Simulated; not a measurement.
This Mg2Cd3S2 structure is the end of a relaxation. The cell was found from a proposed guess, not taken from experiment.

Level of theory: DFT PBE, scalar-relativistic, plane waves, PAW. Cutoff 420 eV, Γ-centred mesh, Gaussian smearing, no spin polarisation.

```
Mg Cd S
1.0
    -1.77543    1.77543   14.02841
     1.77543   -1.77543   14.02841
     1.77543    1.77543  -14.02841
Mg Cd S
2 3 2
Direct
  0.20898 0.20898 0.00000
  0.79102 0.79102 0.00000
  0.56770 0.56770 0.00000
  0.43230 0.43230 0.00000
  0.00000 0.00000 0.00000
  0.69872 0.69872 0.00000
  0.30128 0.30128 0.00000
```

Energies over the elements count from the elements' standard structures at the same level, with no fitted energy shifts.

(1) Find its symmetry and describe it.

(2) What is its formation energy per atom?

(3) Is it a metal?

## Answers

(1) I4/mmm (No. 139). Conventional cell: a = 3.551 Å, c = 28.057 Å. Around Mg lie 5 S at 2.53–2.59 Å and 8 Mg at 3.41–3.55 Å; Cd on a site of symmetry 4mm is surrounded by 4 Cd at 3.15 Å, 4 Cd at 3.55 Å, 1 S at 3.68 Å and 1 Cd at 3.80 Å; around Cd on a site of symmetry 4/mmm lie 8 Cd at 3.15 Å and 4 Cd at 3.55 Å; around S lie 5 Mg at 2.53–2.59 Å, 4 S at 3.55 Å and 1 Cd at 3.68 Å.

(2) −0.63 eV/atom. Whether it is stable depends on the other phases of the system, which aren't compared here.

(3) Yes, bands cross the Fermi level on the 12×12×12 mesh.

The last run used a 12×12×12 mesh for its 7-atom cell and Gaussian smearing of 0.10 eV. The reference form of S is held partly by dispersion forces, which this level lacks. A later test with randomly moved atoms came back to the same energy, though modes that don't fit the test's cell weren't probed.

Cost: 3 of the runs behind this (PBE cell relaxation; inputs of 7 atoms) needed 80 s to 13 min of wall time each, on one thread of Intel Xeon 6975P-C (Granite Rapids). Launch command: `dft run input.yaml --threads 1 --pin off --max-ram 2560MiB --backend cpu --events-out ev --progress --plain --runs-dir out`. The hosts were shared, and the program was a development build.
